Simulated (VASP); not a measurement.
# MoS₂: convergence, charged layer

MoS₂, sheet, 3 atoms in the cell. PBE; PAW potentials S, Mo_sv (PBE set). VASP 6.6.1.

Wanted: energies over the neutral cell within 0.003 eV.

Crystal: single layer, 1T (octahedral); In-plane mesh in multiples of three: yes; Starting cell: layer relaxed first with the same functional; Charge step (e per cell): 0.1.

POSCAR of the starting run:
```
MoS2
1.0
    3.1821500438      0.0000000000      0.0000000000
    1.5910750219      2.7558227766      0.0000000000
    0.0000000000      0.0000000000     17.1824455552
S Mo
2 1
Direct
    0.0000000000      0.0000000000      0.4073925320
    0.6666666667      0.6666666667      0.5926074680
    0.3333333333      0.3333333333      0.5000000000
```

The series start from vacuum (Å): 14; truncation: LCOARSEN F, default padding; k spacing (1/Å): 0.2; Smearing SIGMA (eV): 0.05; Cutoff ENCUT (eV): 340; PREC: Accurate; ALGO: Normal. Each series keeps the choices made before it, and each single choice may use up half of a tolerance. Times cover all steps of a run.

## Vacuum (Å)

| Vacuum (Å) | Energies over the neutral cell, largest deviation (eV) | Time (s) |
|---|---|---|
| 6 | 0.0002 | 22 |
| 8 | 0.0001 | 29 |
| 11 | 0.0000 | 41 |
| 14 | 0.0000 | 56 |
| 18 (reference) | 0.0000 | 63 |

Chosen: 6, the loosest value from which every tighter one stays within half of the tolerance.

## Truncation

| Truncation | Energies over the neutral cell, largest deviation (eV) | Time (s) |
|---|---|---|
| LCOARSEN F, default padding | 0.0000 | 22 |
| LCOARSEN T | 0.0000 | 25 |
| IPAD 1, FACTOR 0.5 | 0.6013 | 23 |

Chosen: LCOARSEN F, default padding; no other choice that stays within half of the tolerance saves 30 % of the time.

## k spacing (1/Å)

| k spacing (1/Å) | Energies over the neutral cell, largest deviation (eV) | Time (s) |
|---|---|---|
| 0.5 | 0.0171 | 18 |
| 0.3 | 0.0193 | 20 |
| 0.2 | 0.0006 | 22 |
| 0.14 | 0.0025 | 32 |
| 0.1 (reference) | 0.0000 | 43 |

Chosen: 0.1; the next looser run is off by more than half of the tolerance, so convergence isn't shown beyond this value.

## Smearing SIGMA (eV)

| Smearing SIGMA (eV) | Energies over the neutral cell, largest deviation (eV) | Time (s) |
|---|---|---|
| 0.2 | 0.0001 | 42 |
| 0.1 | 0.0006 | 41 |
| 0.05 | 0.0001 | 43 |
| 0.02 (reference) | 0.0000 | 40 |

Chosen: 0.2.

These runs use the 24 × 24 × 1 mesh, and narrower widths need denser meshes.

## Cutoff ENCUT (eV)

| Cutoff ENCUT (eV) | Energies over the neutral cell, largest deviation (eV) |
|---|---|
| 210 | 0.0000 |
| 260 | 0.0001 |
| 300 | 0.0000 |
| 340 | 0.0000 |
| 390 | 0.0000 |
| 470 (reference) | 0.0000 |

Chosen: 210.

## PREC

| PREC | Energies over the neutral cell, largest deviation (eV) |
|---|---|
| Accurate | 0.0000 |
| Normal | 0.0001 |

Chosen: Accurate.

## ALGO

| ALGO | Energies over the neutral cell, largest deviation (eV) |
|---|---|
| Normal | 0.0000 |
| Fast | 0.0000 |

Chosen: Normal.

## All choices together

| Input | Energies over the neutral cell, largest deviation (eV) |
|---|---|
| uniform background, no truncation (naive) | 0.2684 |
| chosen settings | 0.0002 |
| reference settings throughout | 0.0000 |

The chosen settings stay within the tolerance of the reference run, but the reference itself isn't shown to be converged in: k spacing (1/Å).

Values of the reference run: Energies over the neutral cell: 0.3739, 0.2199, 0 eV over the neutral cell.

## The input

INCAR.step1:
```
SYSTEM = MoS2
PREC = Accurate
ENCUT = 210
EDIFF = 1E-6
ISMEAR = 0
SIGMA = 0.2
LREAL = .FALSE.
LASPH = .TRUE.
ALGO = Normal
NELM = 150
LWAVE = .FALSE.
LCHARG = .FALSE.
GGA = PE
KPAR = 4
KERNEL_TRUNCATION/LTRUNCATE = .TRUE.
KERNEL_TRUNCATION/IDIMENSIONALITY = 2
KERNEL_TRUNCATION/ISURFACE = 3
KERNEL_TRUNCATION/LCOARSEN = .FALSE.
```

INCAR.step2, as INCAR.step1 but for:
```
+ NELECT = 25.9
```

INCAR.step3 changes the same tag again: NELECT = 25.95.

KPOINTS:
```
Automatic mesh
0
Gamma
  24 24 1
  0 0 0
```

POSCAR:
```
MoS2
1.0
    3.1821500438      0.0000000000      0.0000000000
    1.5910750219      2.7558227766      0.0000000000
    0.0000000000      0.0000000000      9.1824455552
S Mo
2 1
Direct
    0.0000000000      0.0000000000      0.3267103499
    0.6666666667      0.6666666667      0.6732896501
    0.3333333333      0.3333333333      0.4999999999
```

Commands (each step's output is kept before the next begins):
```
cat potpaw_PBE.64/S/POTCAR potpaw_PBE.64/Mo_sv/POTCAR > POTCAR
cp INCAR.step1 INCAR
mpirun -np 4 vasp_std > vasp.out
rm WAVECAR CHG
cp INCAR.step2 INCAR
mpirun -np 4 vasp_std > vasp.out
rm WAVECAR CHG
cp INCAR.step3 INCAR
mpirun -np 4 vasp_std > vasp.out
```

Limits: An infinite charged layer has no vacuum level far away: the truncated interaction sets the zero in the layer itself, so the energy per hole falls with the charge and equals the ionisation potential only at small charge.

The chosen input took VASP 6.6.1 21 s on 4 cores (Intel Xeon Platinum 8259CL @ 2.50GHz (Skylake/Cascade Lake)), a shared host.

## An input that fails: LDIPOL on a charged cell that isn't cubic

VASP's message: LDIPOL = .TRUE. must be selected only for cubic supercells, since the quadrupole corrections are currently only implemented for this specific geometry. Please change your box, or set ….

Changes against the starting input:
```
(all steps)
- KERNEL_TRUNCATION/LTRUNCATE = True
- KERNEL_TRUNCATION/IDIMENSIONALITY = 2
- KERNEL_TRUNCATION/ISURFACE = 3
- KERNEL_TRUNCATION/LCOARSEN = False
+ LDIPOL = True
+ IDIPOL = 3
+ DIPOL = 0.5 0.5 0.5
+ AMIN = 0.01
```
